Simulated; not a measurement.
**Structures of Te$_{3}$Br: which is lowest?**

Plane-wave DFT with scalar-relativistic PAW potentials, cutoff 420 eV, Γ-centred meshes chosen by cell and gap, Gaussian smearing with energies taken to zero width. Every cell was relaxed (cell and atoms) in a run of its own, within the symmetry of its start. Functional: PBE.

Relaxed structures (starts from databases or built by putting these elements on another compound's sites):
A. Pm-3m, 4 atoms in the computed cell, a = 4.800 Å; sites (symmetry × multiplicity) Te 4/mm.m × 3, Br m-3m × 1; start: built
B. Fm-3m, 4 atoms in the computed cell, a = 7.646 Å; sites (symmetry × multiplicity) Te -43m × 8 + m-3m × 4, Br m-3m × 4; start: built

**Question.** Rank them by energy. Could pressure change the order?

**Answer.**
```tsv
structure	group	E − E(lowest) (meV/atom)	V (Å³/atom)	gap on mesh (eV)
B	Fm-3m	0.0	27.93	0.00
A	Pm-3m	75	27.65	0.00
```

B is lowest, 75 meV/atom under A. The two lowest differ in volume by under 3 %, too little for a first-order estimate of what pressure does to that pair (other pairs aren't weighed here); with rigid cells even 3 % in favour of the higher one would need about 14 GPa. Other structures may lie lower than all of these, and vibrations aren't counted.

Spin-orbit coupling is left out, which matters for the bands of heavy elements. Spin polarisation was left out, and a magnetic state may lie lower.

Time and hardware: of two timed runs behind this (PBE cell relaxation; inputs of 4 atoms), the shorter took 66 s of wall time and the longer 69 s, on one thread of Arm Neoverse N1. Launch command: `dft run input.yaml --threads 1 --pin off --max-ram 2560MiB --backend cpu --events-out ev --progress --plain --runs-dir out`. The hosts were shared, and the program was a development build.
